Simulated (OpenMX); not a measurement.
The system is ZrB.

```
Zr B
1.0
     3.30629    0.00000    0.00000
     0.00000    3.35484    0.00000
     0.00000    0.00000    2.94334
Zr B
1 1
Direct
  0.00000 0.50000 0.14302
  0.50000 0.00000 0.76847
```

The cell was built by a generator and needn't be a form met in nature.

Base run:

```yaml
Program: OpenMX 3.8.5
Functional: PBE
Dispersion: D4
Potentials_or_basis: OpenMX 2013 PBE set, Zr7.0-s3p2d2, B7.0-s2p2d1, grid cutoff 400 Ry
k_mesh: 7 × 7 × 7
Occupations: fermi-dirac, width 0.05 eV
Spin: no spin polarisation
```

Its results: band gap on the k mesh none (metal or under the smearing width); pressure -17.4 GPa; largest force 0.161 eV/Å.

Problem. After a change of settings the same cell gave: band gap on the k mesh none (metal or under the smearing width); pressure -14.8 GPa; largest force 0.164 eV/Å. Which change was it?
A. dispersion from D4 to D3(BJ)
B. dispersion from D4 to none
C. dispersion from D4 to D3

Solution. B.

Dispersion adds attraction, which lowers the pressure at fixed volume and, as a term added to the energy, leaves the levels alone.

Caveats: the basis of atomic orbitals isn't converged, which shifts pressures, moduli and gaps; pairwise dispersion overbinds metals, which lowers pressure and volume (some runs).

Not every run made on this cell is shown here.

Wall time of the runs with 2 atoms in the input: PBE single point, 54 s; PBE+D3(BJ) single point, 54 s; PBE+D4 single point, 56 s; PBE+D3 single point, 56 s. They ran on one thread of AMD EPYC 9R45 (Zen 5). The times give a sense of scale, and aren't a controlled comparison. The hosts were shared with other jobs.
